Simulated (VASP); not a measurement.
Wanted: the native input for a VASP 6.6.1 run.

* Task: single point
* Functional: PBE
* Potentials or basis: VASP PAW PBE potentials, release 64 (H, Cl)
* Cutoff: 520 eV
* k mesh: 3 × 3 × 5
* Occupations: gaussian, width 0.02 eV
* Spin: no spin polarisation
* Dipole correction: no
* Further INCAR settings: ALGO = Normal; EDIFF = 1e-06; NBANDS = 26

The structure of HCl (a cell with a defect) lies in POSCAR:

```
HCl
1.0
   -2.6918630000      2.6892000000      5.3821080000
    2.6868600000     -2.6888760000      5.3794440000
    2.6894950000      2.6891720000     -0.0011700000
H Cl
4 4
Direct
    0.9658150000      0.9977080000      0.0560410000
    0.0397540000      0.4601190000      0.4932720000
    0.4607780000      0.0144800000      0.4697820000
    0.2430670000      0.1823140000      0.9597920000
    0.4801850000      0.5283570000      0.0674910000
    0.2371990000      0.6815930000      0.3998700000
    0.7809320000      0.2580880000      0.4841180000
    0.7389600000      0.7816870000      0.8846610000
```

The cell was built by a generator and needn't be a form met in nature.

The input as run:

INCAR

```
SYSTEM = HCl
ALGO = Normal
EDIFF = 1E-6
ENCUT = 520
GGA = PE
ISIF = 2
ISMEAR = 0
LASPH = .True.
LCHARG = .True.
LELF = .True.
LREAL = .False.
LVHAR = .True.
LWAVE = .False.
NBANDS = 26
NELM = 100
PREC = Accurate
SIGMA = 0.02
```

KPOINTS

```
k-points
0
Gamma
  3 3 5
  0 0 0
```

Potentials or basis: VASP PAW PBE potentials, release 64 (H, Cl).

Command:

```sh
$ cat potpaw_PBE.64/H/POTCAR potpaw_PBE.64/Cl/POTCAR > POTCAR
$ mpirun -np 1 vasp_std > vasp.out
```

Results of the run:

The pressure is -3.8 GPa, the largest force is 2.376 eV/Å and the band gap on the k mesh is 0.30 eV, indirect (least direct gap 0.33 eV).

Wall time 76 s on 1 thread of Intel(R) Xeon(R) Platinum 8375C CPU @ 2.90GHz (Ice Lake), with other jobs on the host, peak memory 0.26 GiB.
